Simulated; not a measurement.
7 guesses for ZnGeO2 and where they end

All numbers below come from DFT PBE, scalar-relativistic, plane waves, PAW. All cells share a 420 eV cutoff and Γ-centred k meshes spaced at most about 0.3 Å⁻¹ (about 0.25 or finer for metals, 2π included). No spin polarisation in the final relaxations.

Each guess was relaxed in cell and atoms at zero pressure, within the symmetry of its start. All energies are static (0 K, no zero-point motion). Coordination counts O atoms around Ge and Zn (those within 1.25 times the shortest such distance or 1.15 times the sum of covalent radii, 1.27 where that leaves under three; the shortest distance is added where it exceeds 1.18 times the sum of covalent radii).

| guess | made from | start group | V start (Å³/atom) | end group | V end (Å³/atom) | coordination at the end | gap on mesh (eV) | E over the lowest end (meV/atom) |
| --- | --- | --- | --- | --- | --- | --- | --- | --- |
| 1 | random cell | P6/mmm | 12.7 | ? | ? | ? | ? | ? |
| 2 | AlCuPd2 type | P4/mmm | 12.5 | P4/mmm | 11.0 | Zn 8 from 2.4 Å, Ge 8 from 2.5 Å | 0 | 527 |
| 3 | random cell | P4/mmm | 14.2 | P4/mmm | 18.0 | Zn 4, Ge 8 from 3.1 Å | 0 | 1308 |
| 4 | random cell | P4/mmm | 13.8 | P4/mmm | 17.1 | Zn 4, Ge 4 | 0 | 321 |
| 5 | CdHgSe2 type | P-4m2 | 14.2 | P-4m2 | 14.4 | Zn 4, Ge 4 from 2.2 Å | 0 | 0 |
| 6 | TiAl2Zn type | P4/mmm | 13.0 | P4/mmm | 11.1 | Zn 8 from 2.4 Å, Ge 8 from 2.4 Å | 0 | 562 |
| 7 | random cell | R-3m | 14.0 | R-3m | 13.4 | Zn 2, Ge 2 | 1.56 | 385 |

Guess 1 as it starts:

```cif
data_structure
_symmetry_space_group_name_H-M 'P6/mmm'
_symmetry_Int_Tables_number 191
_cell_length_a 3.2614
_cell_length_b 3.2614
_cell_length_c 5.4971
_cell_angle_alpha 90.000
_cell_angle_beta 90.000
_cell_angle_gamma 120.000
_cell_volume 50.64
loop_
_atom_site_label
_atom_site_type_symbol
_atom_site_symmetry_multiplicity
_atom_site_Wyckoff_symbol
_atom_site_fract_x
_atom_site_fract_y
_atom_site_fract_z
_atom_site_occupancy
Zn1 Zn 1 b 0.00000 0.00000 0.50000 1
Ge1 Ge 1 a 0.00000 0.00000 0.00000 1
O1 O 2 e 0.00000 0.00000 0.25404 1
```

Problem. Predict the end of this guess and its energy over the lowest end.

Solution. It ends in space group P6/mmm (No. 191), with a = 5.044 Å, c = 7.265 Å, 40.0 Å³/atom and a gap of 1.81 eV. It lies 0.44 eV/atom over the lowest end, above guess 7 and below guess 2. Counting O atoms around Ge and Zn, this end has Zn 2, Ge 2 and the lowest (guess 5) has Zn 4, Ge 4 from 2.2 Å.

```yaml
crystal:
  lattice:
    - [5.04361, 0.00000, 0.00000]
    - [-2.52181, 4.36790, 0.00000]
    - [0.00000, 0.00000, 7.26454]
  atoms:
    - { symbol: Zn, position: [0.00000, 0.00000, 0.50000] }
    - { symbol: Ge, position: [0.00000, 0.00000, 0.00000] }
    - { symbol: O, position: [0.00000, 0.00000, 0.25582] }
    - { symbol: O, position: [0.00000, 0.00000, 0.74418] }
```

Formation energies are uncorrected and refer to the elements' standard structures at the same level (O₂ as a molecule).

Problem. Is the lowest end bound against the elements?

Solution. Yes: its formation energy is −0.97 eV/atom. Whether it is stable depends on the other phases of the system, which aren't compared here.

No dispersion correction is applied, so the spacing and binding between layers, chains or molecules are poorly described (P4/mmm at 17.1 Å³/atom, R-3m, P6/mmm), and this can change margins and order among such cells. Kohn–Sham gaps at this level usually fall short of measured ones. The zero gap of P-4m2, P4/mmm at 17.1 Å³/atom, P4/mmm at 11.0 Å³/atom may come from the functional, which often closes small gaps. Cells relaxed within their symmetry can be saddle points. A lower structure may well exist outside this small set. Some structure types and database cells were kept out of the candidates from the start, so a known form may be missing.

Run times: 7 of the runs behind this (PBE cell relaxation; inputs of 4 atoms) took 16 s to 5.3 min of wall time each (median 91 s), on one thread of AMD EPYC (Zen 3). Launch command: `dft run input.yaml --threads 1 --pin off --max-ram 2560MiB --backend cpu --events-out ev --progress --plain --runs-dir out`. The hosts were shared with other jobs. The program was a development build.
